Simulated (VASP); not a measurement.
## A VASP 6.6.1 single-point calculation on Li₂S

INCAR

```
LASPH = .TRUE.
NELMDL = -8
ISMEAR = 0
LWAVE = .FALSE.
NBANDS = 10
EDIFF = 1E-7
LREAL = .FALSE.
NELM = 120
PREC = Accurate
ISIF = 2
ALGO = Normal
SIGMA = 0.01
LCHARG = .FALSE.
IBRION = -1
ENCUT = 520
NSW = 0
METAGGA = R2SCAN
```

KPOINTS

```
KPOINTS created by Atomic Simulation Environment
0
Gamma
8 8 8
0 0 0
```

POSCAR

```
S  Li
 1.0000000000000000
     0.0000000000000000    2.7030295057000000    2.7030295057000000
     2.7030295057000000    0.0000000000000000    2.7030295057000000
     2.7030295057000000    2.7030295057000000    0.0000000000000000
 S   Li
   1   2
Cartesian
  0.0000000000000000  0.0000000000000000  0.0000000000000000
  1.3515147528500000  1.3515147528500000  1.3515147528500000
  4.0545442585500000  4.0545442585500000  4.0545442585500000
```

The recommended PBE PAW datasets give the neutral cell 12 valence electrons.

Command

```
mpirun -np 1 vasp_std
```

OSZICAR

```
N       E                     dE             d eps       ncg     rms          rms(c)
DAV:   1     0.324523431058E+02    0.32452E+02   -0.57329E+03   580   0.122E+03
DAV:   2    -0.130926440249E+02   -0.45545E+02   -0.43549E+02   712   0.208E+02
DAV:   3    -0.190778590099E+02   -0.59852E+01   -0.59659E+01  1016   0.596E+01
DAV:   4    -0.192941060045E+02   -0.21625E+00   -0.21588E+00   872   0.139E+01
DAV:   5    -0.192972264246E+02   -0.31204E-02   -0.31198E-02   848   0.152E+00
DAV:   6    -0.192972846634E+02   -0.58239E-04   -0.58238E-04   938   0.180E-01
DAV:   7    -0.192972851351E+02   -0.47170E-06   -0.47174E-06   870   0.149E-02
DAV:   8    -0.192972851466E+02   -0.11511E-07   -0.11471E-07   978   0.194E-03    0.450E+00
DAV:   9    -0.172062011493E+02    0.20911E+01   -0.75216E-01   750   0.783E+00    0.453E+00
DAV:  10    -0.172187582082E+02   -0.12557E-01   -0.27784E-01   662   0.319E+00    0.217E+00
...
DAV:  15    -0.172243029344E+02   -0.37094E-03   -0.10288E-04   790   0.774E-02    0.232E-02
DAV:  16    -0.172243334274E+02   -0.30493E-04   -0.47629E-06   664   0.237E-02    0.478E-03
DAV:  17    -0.172243707405E+02   -0.37313E-04   -0.27661E-07   890   0.472E-03    0.112E-03
DAV:  18    -0.172243628042E+02    0.79363E-05   -0.15239E-08   334   0.109E-03    0.684E-04
DAV:  19    -0.172243639864E+02   -0.11822E-05   -0.26153E-09   312   0.610E-04    0.154E-04
DAV:  20    -0.172243637853E+02    0.20110E-06   -0.48278E-10   308   0.209E-04    0.402E-05
DAV:  21    -0.172243639230E+02   -0.13770E-06   -0.17073E-10   308   0.101E-04    0.298E-05
DAV:  22    -0.172243640409E+02   -0.11788E-06   -0.77212E-11   308   0.586E-05    0.498E-06
DAV:  23    -0.172243640418E+02   -0.83753E-09   -0.40684E-11   308   0.382E-05
   1 F= -.17224364E+02 E0= -.17224364E+02  d E =-.871288E-33
```

From OUTCAR

```
k-points           NKPTS =     29   k-points in BZ     NKDIM =     29   number of bands    NBANDS=     10

   NELECT =      12.0000    total number of electrons

   dimension x,y,z NGX =    28 NGY =   28 NGZ =   28
   dimension x,y,z NGXF=    56 NGYF=   56 NGZF=   56

  energy-cutoff  :      520.00
  volume of cell :       39.50
      direct lattice vectors                 reciprocal lattice vectors
     0.000000000  2.703029506  2.703029506    -0.184977633  0.184977633  0.184977633
     2.703029506  0.000000000  2.703029506     0.184977633 -0.184977633  0.184977633
     2.703029506  2.703029506  0.000000000     0.184977633  0.184977633 -0.184977633

 k-points in reciprocal lattice and weights: KPOINTS created by Atomic Simulation Env
   0.00000000  0.00000000  0.00000000       0.002
   0.12500000  0.00000000  0.00000000       0.016
   0.25000000  0.00000000  0.00000000       0.016
   0.37500000  0.00000000  0.00000000       0.016
   0.50000000  0.00000000  0.00000000       0.008
   0.12500000  0.12500000  0.00000000       0.012
   0.25000000  0.12500000  0.00000000       0.047
   0.37500000  0.12500000  0.00000000       0.047
   ...

 E-fermi :   2.3218

 k-point     1 :       0.0000    0.0000    0.0000
  band No.  band energies     occupation
      1     -43.0574      2.00000
      2     -42.9812      2.00000
      3      -9.7159      2.00000
      4       2.2407      2.00000
      5       2.2407      2.00000
      6       2.2407      2.00000
      7       8.1518      0.00000
      8       9.1745      0.00000
      9       9.1745      0.00000
     10       9.1747      0.00000

 k-point     2 :       0.1250    0.0000    0.0000
  band No.  band energies     occupation
      1     -43.0541      2.00000
      2     -42.9837      2.00000
      3      -9.6422      2.00000
      4       1.5451      2.00000
      5       2.1289      2.00000
      6       2.1289      2.00000
      7       8.5440      0.00000
      8       9.4603      0.00000
      9       9.4605      0.00000
     10       9.7137      0.00000

 k-point     3 :       0.2500    0.0000    0.0000
  band No.  band energies     occupation
      1     -43.0451      2.00000
      2     -42.9914      2.00000
      3      -9.4507      2.00000
      4       0.2406      2.00000
      5       1.8895      2.00000
      6       1.8896      2.00000
      7       9.1211      0.00000
      8       9.8121      0.00000
      9       9.8123      0.00000
     10      10.9598      0.00000

 k-point     4 :       0.3750    0.0000    0.0000
  band No.  band energies     occupation
      1     -43.0321      2.00000
      2     -43.0030      2.00000
      3      -9.2351      2.00000
      4      -0.8153      2.00000
      5       1.6831      2.00000
      6       1.6831      2.00000
      7       9.6259      0.00000
      8       9.6260      0.00000
      9       9.6741      0.00000
     10      11.9039      0.00000

 k-point     5 :       0.5000    0.0000    0.0000
  band No.  band energies     occupation
      1     -43.0174      2.00000
      2     -43.0172      2.00000
      3      -9.1369      2.00000
      4      -1.2145      2.00000
      5       1.6052      2.00000
      6       1.6052      2.00000
      7       9.4695      0.00000
      8       9.4696      0.00000
      9       9.9310      0.00000
     10      12.2071      0.00000

 ...

  Total        2.0221524      2.0221524      2.0221524     -0.0000000      0.0000000     -0.0000000
  in kB       82.0242190     82.0242190     82.0242190     -0.0000000      0.0000000     -0.0000000
  external PRESSURE =      82.0242190 kB  Pullay stress =       0.0000000 kB

 POSITION                                       TOTAL-FORCE (eV/Angst)
 -----------------------------------------------------------------------------------
      0.00000      0.00000      0.00000        -0.000000      0.000000     -0.000000
      1.35151      1.35151      1.35151         0.000000     -0.000000     -0.000000
      4.05454      4.05454      4.05454         0.000000      0.000000      0.000000
 -----------------------------------------------------------------------------------
    total drift:                                0.000000      0.000000      0.000000

  FREE ENERGIE OF THE ION-ELECTRON SYSTEM (eV)
  ---------------------------------------------------
  free  energy   TOTEN  =       -17.2243640418 eV

  energy  without entropy=      -17.2243640418  energy(sigma->0) =      -17.22436404
```

It converged. Results: gap between bands v and c on the k mesh 3.73 eV; least direct gap on the k mesh 5.51 eV; pressure 8.2 GPa. Band v is the last that the valence electrons fill when counted band by band, and c is the next.

On sound settings r²SCAN gives a gap of 3.73 eV on its mesh and a pressure of 8.2 GPa for the intended cell.

The run took about 47 s on one core of a shared host (Intel Xeon Platinum 8488C) and held 0.15 GiB at most.
